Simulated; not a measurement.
**Relaxing GaMo3**

The calculation used DFT PBE, scalar-relativistic, plane waves, PAW. Cutoff 420 eV, Γ-centred k mesh, Gaussian smearing, no spin polarisation in the final step.

GaMo3 was placed on the TiAl3 (D0_22) structure type (I4/mmm, No. 139), with Ga in place of Ti, Mo in place of Al, at a guessed volume.

```
Ga Mo
1.0
    -1.89107    1.89107    4.22421
     1.89107   -1.89107    4.22421
     1.89107    1.89107   -4.22421
Ga Mo
1 3
Direct
  0.00000 0.00000 0.00000
  0.50000 0.50000 0.00000
  0.25000 0.75000 0.50000
  0.75000 0.25000 0.50000
```

Steps on the 6×6×6 mesh (4 atoms). 10 of 10 steps are shown, and the free energy counts from the last. Trial steps that were taken back and renewals of the plane-wave basis can be among the rows.

| step | ΔF (meV/atom) | V (Å³/atom) | P (GPa) |
| --- | --- | --- | --- |
| 1 | 14.3 | 15.11 | 6.22 |
| 2 | 21.7 | 16.18 | -8.27 |
| 3 | 4.9 | 15.54 | -0.31 |
| 4 | 4.2 | 15.56 | -0.54 |
| 5 | 3.5 | 15.56 | -0.58 |
| 6 | 4.7 | 15.53 | 0.35 |
| 7 | 0.6 | 15.54 | -0.22 |
| 8 | 1.5 | 15.52 | 0.32 |
| 9 | 0.2 | 15.53 | -0.05 |
| 10 | 0.0 | 15.53 | -0.05 |

A final relaxation ran on a 18×18×18 mesh. The relaxed crystal, I4/mmm (No. 139):

Space group I4/mmm (No. 139). a = 3.726 Å, b = 3.726 Å, c = 8.947 Å, α = 90.00°, β = 90.00°, γ = 90.00°
```json
{"atom": "Ga", "site": "2a", "symmetry": "4/mmm", "x": "0.0000", "y": "0.0000", "z": "0.0000"}
{"atom": "Mo", "site": "2b", "symmetry": "4/mmm", "x": "0.5000", "y": "0.5000", "z": "0.0000"}
{"atom": "Mo", "site": "4d", "symmetry": "-4m2", "x": "0.5000", "y": "0.0000", "z": "0.2500"}
```

```yaml
Volume_per_atom: 15.52 Å³
Density: 9.56 g/cm³
Energy_over_the_elements: 0.10 eV/atom
Gap_on_the_18×18×18_mesh: 0 eV (a metal)
```

The zero of energy is the elements' standard structures at the same level; no fitted shifts are applied.

The final run used a 18×18×18 mesh on its 4-atom cell and 0.10 eV smearing. The k mesh leaves about 4 meV/atom of noise in metals.

A structure relaxed within its symmetry needn't be a true minimum.

Cost: 3 runs of about 6.6 core-minutes in all, on Arm Neoverse V1 (shared hosts).